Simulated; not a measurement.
**Relaxing an invented SiB6 structure**

Computed with an electronic-structure code, DFT PBE, scalar-relativistic, plane waves, PAW. Cutoff 420 eV, Gaussian smearing, Γ-centred meshes. Cell and atoms relax first on a coarse mesh, the cell is then made exact in the group found at 0.06 to 0.08 Å, and last on a converged mesh; the steps can't lower the symmetry of their start. No spin polarisation.

The cell of SiB6 is invented: random cell by space group and Wyckoff sites (Pm-3m, No. 221). Lengths were set from tabulated atomic sizes, so they are only a guess.

```yaml
crystal:
  lattice:
    - [4.12231, 0.00000, 0.00000]
    - [0.00000, 4.12231, 0.00000]
    - [0.00000, 0.00000, 4.12231]
  atoms:
    - { symbol: Si, position: [0.00000, 0.00000, 0.00000] }
    - { symbol: B, position: [0.84483, 0.50000, 0.50000] }
    - { symbol: B, position: [0.15517, 0.50000, 0.50000] }
    - { symbol: B, position: [0.50000, 0.84483, 0.50000] }
    - { symbol: B, position: [0.50000, 0.15517, 0.50000] }
    - { symbol: B, position: [0.50000, 0.50000, 0.84483] }
    - { symbol: B, position: [0.50000, 0.50000, 0.15517] }
```

The zero of energy is the elements' standard structures at the same level; no fitted shifts are applied.

Question: Which structure results?

Answer: The symmetry stays Pm-3m (No. 221). The volume per atom grows by 0.8 %, from 10.0 to 10.1 Å³. The shortest distance goes from 1.28 Å (B–B) to 1.65 Å (B–B). Conventional cell: a = 4.133 Å. Si is surrounded by 24 B at 3.04 Å (long contacts); B has 5 B at 1.65–1.75 Å, 1 B at 2.48 Å and 4 Si at 3.04 Å.

```yaml
crystal:
  lattice:
    - [4.13283, 0.00000, 0.00000]
    - [0.00000, 4.13283, 0.00000]
    - [0.00000, 0.00000, 4.13283]
  atoms:
    - { symbol: Si, position: [0.00000, 0.00000, 0.00000] }
    - { symbol: B, position: [0.79978, 0.50000, 0.50000] }
    - { symbol: B, position: [0.20022, 0.50000, 0.50000] }
    - { symbol: B, position: [0.50000, 0.79978, 0.50000] }
    - { symbol: B, position: [0.50000, 0.20022, 0.50000] }
    - { symbol: B, position: [0.50000, 0.50000, 0.79978] }
    - { symbol: B, position: [0.50000, 0.50000, 0.20022] }
```

Question: How does it come out in energy, and is it a metal?

Answer:

| Item | Value |
| --- | --- |
| Formation energy | +0.455 eV/atom |
| Gap on the 10×10×10 mesh of the 7-atom cell | 0.06 eV |

A positive value: parting into the elements would lower its energy.

The last run used Gaussian smearing of 0.01 eV. Small gaps are read on the mesh alone, and bands can cross between its points. A later test with randomly moved atoms led to a structure 151 meV/atom lower, so this end is a saddle point or a shallow minimum. Another cell of the same search, in R3m, lies 151 meV/atom lower, so this cell isn't the stable form at this level.

Cost: 3 of the runs behind this (PBE cell relaxation; inputs of 7 atoms) took 10 to 13 s of wall time each, on one thread of Intel Xeon at 2.7 GHz. Launch command: `dft run input.yaml --threads 1 --pin off --max-ram 2560MiB --backend cpu --events-out ev --progress --plain --runs-dir out`. The hosts were shared, and the program was a development build.
